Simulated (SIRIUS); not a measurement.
A run of SIRIUS 7.10.0:

File sirius.json:

```json
{
  "control": {
    "processing_unit": "cpu",
    "verbosity": 2,
    "num_bands_to_print": 22,
    "print_forces": true,
    "print_stress": true
  },
  "parameters": {
    "electronic_structure_method": "pseudopotential",
    "xc_functionals": ["XC_GGA_X_PBE", "XC_GGA_C_PBE"],
    "gk_cutoff": 9.2,
    "pw_cutoff": 18.4,
    "ngridk": [10, 10, 6],
    "shiftk": [0, 0, 0],
    "smearing": "fermi_dirac",
    "smearing_width": 0.0018374661,
    "num_bands": 22,
    "num_mag_dims": 0,
    "num_dft_iter": 100,
    "energy_tol": 1e-08,
    "density_tol": 1e-06
  },
  "iterative_solver": {
    "type": "davidson",
    "min_tolerance": 1e-09,
    "tolerance_scale": [0.1, 0.25]
  },
  "mixer": {
    "type": "anderson",
    "beta": 0.7,
    "max_history": 8
  },
  "settings": {
    "tol_ne": 1e-10,
    "pseudo_grid_cutoff": 6.5
  },
  "unit_cell": {
    "lattice_vectors": [
      [1.0, 0.0, 0.0],
      [-0.499998346916, 0.866024168086, 0.0],
      [0.0, 0.0, 1.599652852396]
    ],
    "lattice_vectors_scale": 5.7157601228,
    "atom_coordinate_units": "lattice",
    "atom_types": ["Ti", "C"],
    "atom_files": {
      "C": "C.json",
      "Ti": "Ti.json"
    },
    "atoms": {
      "Ti": [
        [0.33333, 0.66667, 0.75933],
        [0.66667, 0.33333, 0.24067]
      ],
      "C": [
        [0.0, 0.0, 0.0]
      ]
    }
  }
}
```

Potentials or basis: PseudoDojo 0.4.1 PBE standard (scalar relativistic).

Command:

```sh
$ upf_to_json C.upf
$ upf_to_json Ti.upf
$ OMP_NUM_THREADS=1 sirius.scf --input=sirius.json --output=out.json --task=0
```

Hardware: 1 thread of Arm Neoverse V2 (shared host).

Q: Estimate the wall time of this run.

A: It took 8.6 min on 1 thread of Arm Neoverse V2 (shared host), peak memory 2 GiB. Counts: scf iterations 14, k points 304, plane waves 3417, bands 22.
